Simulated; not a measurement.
# CdCl₂: levels along high-symmetry lines

```
Cd Cl
1.0
     0.00000    3.29362    3.29362
     3.29362    0.00000    3.29362
     3.29362    3.29362    0.00000
Cd Cl
1 2
Direct
  0.00000 0.00000 0.00000
  0.25000 0.25000 0.25000
  0.75000 0.75000 0.75000
```

Atoms are numbered in the order listed.

The structure comes from a relaxation in the same program, started in the fluorite type, and has space group Fm-3m. Whether it is a known phase or the ground state wasn't checked.

Method: DFT, PBE, all-electron LAPW, scalar-relativistic.

Sampling and basis: a Γ-centred 11×11×11 k mesh, Fermi–Dirac smearing of 0.03 eV, basis error target 1 meV/atom, no spin polarisation.

Points in fractions of the reciprocal vectors of this cell: Γ (0, 0, 0), X (0.5, 0, 0.5), U (0.625, 0.25, 0.625), K (0.375, 0.375, 0.75), L (0.5, 0.5, 0.5), W (0.5, 0.25, 0.75). The path joins them by straight lines in the order Γ–X–U–K–Γ–L–W–X; legs that retrace an earlier one aren't tabulated. Energies are in eV from the top of the valence band.

(1) Is there a gap, and where are the band edges?

(2) List the levels between -14 and 5.5 eV at the symmetry points.

Answers

(1) 1.44 eV, indirect from W (0.5, 0.25, 0.75) to Γ.

(2) 
Γ: -12.81, -7.21 (×3), -6.92 (×2), -1.79 (×3), -0.83 (×3), 1.44
X: -13.69, -13.31, -7.02, -7.00 (×2), -6.88, -6.71, -4.37, -3.19 (×2), -0.13 (×2), -0.07, 3.00
U: -13.59, -13.44, -7.03, -7.00, -6.93, -6.91, -6.82, -4.25, -2.95, -2.90, -0.86, -0.46, -0.10, 3.43
K: -13.59, -13.44, -7.03, -7.00, -6.93, -6.91, -6.82, -4.25, -2.95, -2.90, -0.86, -0.46, -0.10, 3.43
L: -13.59, -13.51, -7.12 (×2), -6.90 (×2), -6.78, -3.12, -2.17, -2.00 (×2), -1.29 (×2), 3.84
W: -13.51 (×2), -7.00, -6.98, -6.92, -6.89 (×2), -4.30, -3.38, -1.85 (×2), -0.20, 0.00, 3.54

The run behind this (3 atoms in its input) took 31 s on one thread (processor not recorded). The program was a development build.
